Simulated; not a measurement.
Level of theory: DFT PBE, scalar-relativistic, plane waves, PAW. Settings: cutoff 420 eV, Γ-centred meshes spaced at most about 0.3 Å⁻¹, and about 0.25 Å⁻¹ or finer for metals (2π included), Gaussian smearing. Spin is collinear.

Temperature and zero-point effects are left out.

Two forms of CaCrC₆N₆ were relaxed alike.

1. (parallel moments up to 1.6 μB)

```yaml
crystal:
  lattice:
    - [0.00000, 5.63994, 5.63994]
    - [5.63994, 0.00000, 5.63994]
    - [5.63994, 5.63994, 0.00000]
  atoms:
    - { symbol: Ca, position: [0.50000, 0.50000, 0.50000] }
    - { symbol: Cr, position: [0.00000, 0.00000, 0.00000] }
    - { symbol: C, position: [0.82160, 0.17840, 0.17840] }
    - { symbol: C, position: [0.17840, 0.82160, 0.17840] }
    - { symbol: C, position: [0.17840, 0.17840, 0.82160] }
    - { symbol: C, position: [0.17840, 0.82160, 0.82160] }
    - { symbol: C, position: [0.82160, 0.17840, 0.82160] }
    - { symbol: C, position: [0.82160, 0.82160, 0.17840] }
    - { symbol: N, position: [0.71796, 0.28203, 0.28203] }
    - { symbol: N, position: [0.28203, 0.71796, 0.28203] }
    - { symbol: N, position: [0.28203, 0.28203, 0.71796] }
    - { symbol: N, position: [0.28203, 0.71796, 0.71796] }
    - { symbol: N, position: [0.71796, 0.28203, 0.71796] }
    - { symbol: N, position: [0.71796, 0.71796, 0.28203] }
```

2. (parallel moments up to 1.6 μB)

```yaml
crystal:
  lattice:
    - [0.00000, 5.71967, 5.71967]
    - [5.71967, 0.00000, 5.71967]
    - [5.71967, 5.71967, 0.00000]
  atoms:
    - { symbol: Ca, position: [0.00000, 0.00000, 0.00000] }
    - { symbol: Cr, position: [0.50000, 0.50000, 0.50000] }
    - { symbol: C, position: [0.77272, 0.22728, 0.22728] }
    - { symbol: C, position: [0.22728, 0.77272, 0.22728] }
    - { symbol: C, position: [0.22728, 0.22728, 0.77272] }
    - { symbol: C, position: [0.22728, 0.77272, 0.77272] }
    - { symbol: C, position: [0.77272, 0.22728, 0.77272] }
    - { symbol: C, position: [0.77272, 0.77272, 0.22728] }
    - { symbol: N, position: [0.67000, 0.33000, 0.33000] }
    - { symbol: N, position: [0.33000, 0.67000, 0.33000] }
    - { symbol: N, position: [0.33000, 0.33000, 0.67000] }
    - { symbol: N, position: [0.33000, 0.67000, 0.67000] }
    - { symbol: N, position: [0.67000, 0.33000, 0.67000] }
    - { symbol: N, position: [0.67000, 0.67000, 0.33000] }
```

**Question.** Which placement of the atoms is lower in energy, and by how much?

**Answer.** Cell 1 is lower, by 132 meV/atom. The two share one framework of sites and differ in which element sits where. Cell 1 has space group Fm-3m (No. 225), 25.6 Å³/atom and no gap on its mesh; cell 2 has space group Fm-3m (No. 225), 26.7 Å³/atom and no gap. The shortest distance is 1.17 Å (C–N) in cell 1 and 1.18 Å (C–N) in cell 2. The denser one is the lower, and pressure would at first widen the difference. Even the lower one lies +0.19 eV/atom against the reference forms of the elements (uncorrected), so neither is stable at this level. In cell 1, Ca is surrounded by 6 N at 2.46 Å; around Cr lie 6 C at 2.01 Å; C is surrounded by 1 N at 1.17 Å and 1 Cr at 2.01 Å; N is surrounded by 1 C at 1.17 Å and 1 Ca at 2.46 Å. In cell 2, Ca is surrounded by 6 C at 2.60 Å; around Cr lie 6 N at 1.94 Å; C is surrounded by 1 N at 1.18 Å and 1 Ca at 2.60 Å; around N lie 1 C at 1.18 Å and 1 Cr at 1.94 Å. Both come from invented guesses.

The magnetic state reached may not be the lowest. Cells relaxed within their symmetry can be saddle points.
